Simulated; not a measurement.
An input:

```yaml
crystal:
  lattice:
    - [-1.4345540701, 1.4345540701, 1.4345540701]
    - [1.4345540701, -1.4345540701, 1.4345540701]
    - [1.4345540701, 1.4345540701, -1.4345540701]
  atoms:
    - { symbol: Fe, position: [0.0, 0.0, 0.0], spin: 2.826 }
hamiltonian:
  xc: r2scan
  pseudopotentials:
    kind: paw
    paw:
      Fe: "pseudopotentials/Fe.paw"
basis:
  ecutwfc: 500
  fft_grid_basis: typed
kpoints:
  mp_grid: { grid: [25, 25, 25], shift: [0, 0, 0] }
magnetization:
  spin_polarized: true
scf:
  occupations: { method: fermi_dirac, width: 0.05 }
```

Output

```
Engine: dft, x86_64-unknown-linux-gnu
Pseudopotentials: kind: paw
Pseudopotential: Fe, paw, valence charge 16, recommended cutoff 500 eV (meta_gga) 
Functional definition: r2SCAN
  parameter k0 = 0.174
  parameter k1 = 0.065
  parameter a1 = 4.9479
  exchange = r2scan_x(k0 = k0, k1 = k1, a1 = a1)
  correlation = r2scan_c
Crystal: 1 atoms, lattice volume = 11.809 Å³
Basis set: ecut = 500 eV, 321 PW (Γ), exchange–correlation on 80×80×80 points (64 copies of the dense FFT grid, shifted against one another)
Bands: 14, of which v1, the nominal top of the filled ones, is band 8 counted from 1 (7 counted from 0)
Symmetry: 48 space group operations
Space group: Im-3m (ITA 229), of the structure as read, at distance tolerance 2.3e-5 Å
Magnetic group: BNS 229.140 (UNI 1642), of the structure as read, at distance tolerance 2.3e-5 Å
k-points: 455 of 15625
Non-local potential: Fe, projectors of the file, l = 0: 3, l = 1: 2, l = 2: 3, l = 3: 1
PAW form: soft (Blöchl's): semilocal exchange-correlation on the pseudo side does not see the compensation charge
PAW frozen core: Fe, regenerated for the run's functional (the file was generated under x = pbe(κ = 0.804, μ = 0.2195149727645171), c = pbe(β = 0.06672455060314922))
PAW one-centre angular grid: Fe, 590 points (default); XC on 160 Gauss nodes
Initial density: superposition of atomic densities (chi_scale 0.1, normalization cell)
Starting moments: Σ|m| = 2.826 μB on 1 of 1 site
Initial wavefunctions: pseudopotential atomic-orbital guess
Functional: x = r2scan, c = r2scan; τ floored in thin density (d = 2e-4 eV/Å³)
SCF iter   1: F=—  HF=-4485.611526 eV  |F-HF|=—  |Δ(HF+E_count)|=         —  Δρ=9.24e-2 (↑2.59e-2 ↓9.24e-2)  dr2=1.07e0  dr2_τ=5.16e-3  dr2_m=1.40e-1  M=2.672 μB ∫|m|=2.759 μB  β_m=1.00  ethr=3.10e-3  ⟨swp⟩=4.6  Hψ=61840  notcnv=0
Mixer restart at iter 1: flushing history
SCF iter   2: F=—  HF=-4485.362600 eV  |F-HF|=—  |Δ(HF+E_count)|=   2.49e-1  Δρ=3.32e-2 (↑3.32e-2 ↓1.71e-2)  dr2=2.19e-2  dr2_τ=3.49e-3  dr2_m=6.07e-2  M=2.675 μB ∫|m|=2.899 μB  β_m=1.00  ethr=3.10e-3  ⟨swp⟩=3.2  Hψ=30839  notcnv=0  defer=1001  κ⁻¹=1.0e0(r=1)
SCF iter   3: F=—  HF=-4485.557706 eV  |F-HF|=—  |Δ(HF+E_count)|=         —  Δρ=1.62e-2 (↑1.62e-2 ↓8.59e-3)  dr2=7.53e-3  dr2_τ=3.74e-4  dr2_m=1.26e-2  M=2.701 μB ∫|m|=2.975 μB  β_m=1.00  ethr=1.37e-4  ⟨swp⟩=2.8  Hψ=26726  notcnv=0  defer=1001
Mixer restart at iter 3: flushing history
SCF iter   4: F=—  HF=-4485.682200 eV  |F-HF|=—  |Δ(HF+E_count)|=   1.24e-1  Δρ=5.95e-3 (↑5.95e-3 ↓4.84e-3)  dr2=4.46e-3  dr2_τ=2.06e-4  dr2_m=1.77e-4  M=2.692 μB ∫|m|=2.989 μB  β_m=1.00  ethr=4.71e-5  ⟨swp⟩=2.7  Hψ=24936  notcnv=0  defer=997  κ⁻¹=1.0e0(r=1)
SCF iter   5: F=—  HF=-4485.791003 eV  |F-HF|=—  |Δ(HF+E_count)|=   1.09e-1  Δρ=4.19e-3 (↑3.64e-3 ↓4.19e-3)  dr2=2.92e-3  dr2_τ=1.16e-4  dr2_m=4.75e-5  M=2.681 μB ∫|m|=2.991 μB  β_m=1.00  ethr=2.79e-5  ⟨swp⟩=2.3  Hψ=25626  notcnv=0  defer=994  κ⁻¹=2.0e-2(r=2)
SCF iter   6: F=—  HF=-4485.892087 eV  |F-HF|=—  |Δ(HF+E_count)|=   1.01e-1  Δρ=2.15e-3 (↑1.51e-3 ↓2.15e-3)  dr2=9.08e-4  dr2_τ=1.38e-5  dr2_m=7.19e-5  M=2.657 μB ∫|m|=2.984 μB  β_m=1.00  ethr=1.82e-5  ⟨swp⟩=2.8  Hψ=26879  notcnv=0  defer=994  κ⁻¹=4.5e-3(r=3)
SCF iter   7: F=—  HF=-4485.895034 eV  |F-HF|=—  |Δ(HF+E_count)|=   2.95e-3  Δρ=1.09e-3 (↑1.09e-3 ↓7.47e-4)  dr2=1.43e-4  dr2_τ=4.98e-6  dr2_m=5.19e-5  M=2.650 μB ∫|m|=2.978 μB  β_m=1.00  ethr=5.67e-6  ⟨swp⟩=2.1  Hψ=22166  notcnv=0  defer=990  κ⁻¹=1.4e-3(r=4)
SCF iter   8: F=—  HF=-4485.895331 eV  |F-HF|=—  |Δ(HF+E_count)|=   2.97e-4  Δρ=5.63e-4 (↑5.63e-4 ↓1.12e-4)  dr2=3.10e-5  dr2_τ=1.47e-7  dr2_m=7.01e-6  M=2.647 μB ∫|m|=2.977 μB  β_m=1.00  ethr=8.94e-7  ⟨swp⟩=2.0  Hψ=20072  notcnv=0  defer=990  κ⁻¹=4.7e-4(r=5)
SCF iter   9: F=—  HF=-4485.895486 eV  |F-HF|=—  |Δ(HF+E_count)|=   1.55e-4  Δρ=1.60e-4 (↑1.60e-4 ↓7.79e-5)  dr2=9.26e-7  dr2_τ=2.07e-8  dr2_m=9.88e-7  M=2.649 μB ∫|m|=2.978 μB  β_m=1.00  ethr=1.94e-7  ⟨swp⟩=2.0  Hψ=19876  notcnv=0  defer=990  κ⁻¹=2.1e-5(r=6)
SCF iter  10: F=—  HF=-4485.895495 eV  |F-HF|=—  |Δ(HF+E_count)|=   8.90e-6  Δρ=5.89e-5 (↑5.89e-5 ↓3.19e-5)  dr2=2.37e-7  dr2_τ=6.42e-9  dr2_m=6.56e-8  M=2.648 μB ∫|m|=2.977 μB  β_m=1.00  ethr=5.79e-9  ⟨swp⟩=2.5  Hψ=20190  notcnv=0  defer=990  κ⁻¹=3.3e-6(r=7)
SCF iter  11: F=—  HF=-4485.895500 eV  |F-HF|=—  |Δ(HF+E_count)|=   5.27e-6  Δρ=1.91e-5 (↑1.91e-5 ↓1.01e-5)  dr2=4.35e-8  dr2_τ=9.60e-10  dr2_m=5.29e-9  M=2.648 μB ∫|m|=2.977 μB  β_m=1.00  ethr=1.48e-9  ⟨swp⟩=2.0  Hψ=19969  notcnv=0  defer=990  κ⁻¹=3.3e-7(r=8)
SCF iter  12: F=-4485.895501 eV  HF=-4485.895501 eV  |F-HF|=4.40e-9  |Δ(HF+E_count)|=   6.87e-7  Δρ=8.08e-6 (↑4.11e-6 ↓8.08e-6)  dr2=8.76e-9  dr2_τ=5.43e-11  dr2_m=6.95e-10  M=2.648 μB ∫|m|=2.977 μB  ethr=2.72e-10  ⟨swp⟩=1.1  Hψ=36549  notcnv=0
SCF 1 converged in 12 iterations: F = -4485.895501 eV  dr2 = 8.76e-9
this state was not tested for a lower state beside it, because the mixer in use, unlike msr1, does not test its closes by its own steps (another_mixer; see scf.mixing.algorithm and scf.lower_state_search)
SCF converged after 12 iterations
Magnetization: 2.6480 μB (9.3240 up, 6.6760 down)
Absolute magnetization: 2.9776 μB (∫|ρ↑−ρ↓|, with the PAW one-centre terms)
Spin contamination: 0.1236 ħ² per cell (⟨S²⟩ above its minimum at these occupations)
Per-site moments (μB) at R_I (Å): [(2.8042616137382734, 1.024947220942394)]
Free energy (F): -4485.895501 eV
Harris-Foulkes:  -4485.895501 eV  (|F-HF|=4.40e-9)
Internal energy: -4485.889638 eV  (E = F + TS)
E sigma→0 (E₀):  -4485.892570 eV
Entropy (-TS):   -0.005862 eV (-5.862 meV/atom)
Fermi energy:    17.665720 eV
--- Per-component energies (eV) ---
  E_band       = -246.090316
  E_kinetic    = 348.473138
  E_local      = -2114.266335  (includes V_loc(G=0)·N_el)
  E_nonlocal   = 223.322662
  E_hartree    = 886.919308
  E_xc         = -112.837256
  E_vxc        = -167.496713  (∫ρ·V_xc dr)
  E_paw        = -1379.318192  (= ΣΔE_a)
  E_vpaw       = -322.008968  (= ΣTr[D̂ρ^β])
  E_aug_tail   = 0.000247  (compensation charges beyond the density's cutoff)
  E_vtau       = 12.052518  (kinetic-family band-sum trace: ∫τ·v_τ [+ j·A + Jᵃ·Aᵃ] dr)
  E_ewald      = -2337.893736
  E_core_change = -0.289475  (= ΣΔE_core)
  E_smearing   = -0.005862  (= −TS)
  E_closure    = 0.000000  (closes the sum)
  Σ components = -4485.895501   (vs F -4485.895501, Δ=0.00e0)
```

The run behind this took 39 s (wall time) on one thread (processor not recorded). The program was a development build.
